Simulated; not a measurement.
Formation energy of LiAu (CsCl type)

```
Li Au
1.0
     3.06396    0.00000    0.00000
     0.00000    3.06396    0.00000
     0.00000    0.00000    3.06396
Li Au
1 1
Direct
  0.00000 0.00000 0.00000
  0.50000 0.50000 0.50000
```

The cell comes from a relaxation on PAW files under the same functional, begun from a prototype that needn't be the stable phase.

Computed with an electronic-structure code; functional PBEsol, scalar-relativistic. Settings: a Γ-centred 13×13×13 k mesh, Fermi–Dirac smearing of 0.05 eV, no spin polarisation. Methods: LAPW: all electrons, basis error target 0.5 meV/atom; PAW: frozen-core files, cutoff 420 eV.

The elements are taken as Au fcc, Li bcc, each relaxed on PAW files under the same functional and computed by the same method as the compound; zero-point and thermal terms are left out.

Spin–orbit coupling is left out, which matters for the heavy atoms. The PAW files were made under PBE.

Give the formation energy by each method, with the residual pressure at this cell and the LAPW gap.



```
method  ΔE(formation) (eV/atom)  P at this cell (GPa)  gap (eV)
  LAPW                   -0.498                 -0.03      0.00
   PAW                   -0.498                 -0.02         –
```

Give the LAPW value for one formula unit in kJ/mol.

-0.498 eV/atom × 2 atoms × 96.485 kJ/(mol·eV) = -96.1 kJ/mol, at zero temperature and without zero-point motion.

What Bader charges does the PAW density give?

Li1 +0.84 e, Au2 -0.84 e.

Of two timed runs behind this (inputs of 2 atoms), the shorter took 11 s of wall time and the longer 20 s, on one thread of Arm Neoverse V2. Launch command: `dft run input.yaml --threads 1 --pin off --max-ram 2048MiB --backend cpu --events-out ev --progress --plain --runs-dir out`. The hosts were shared, and the program was a development build.
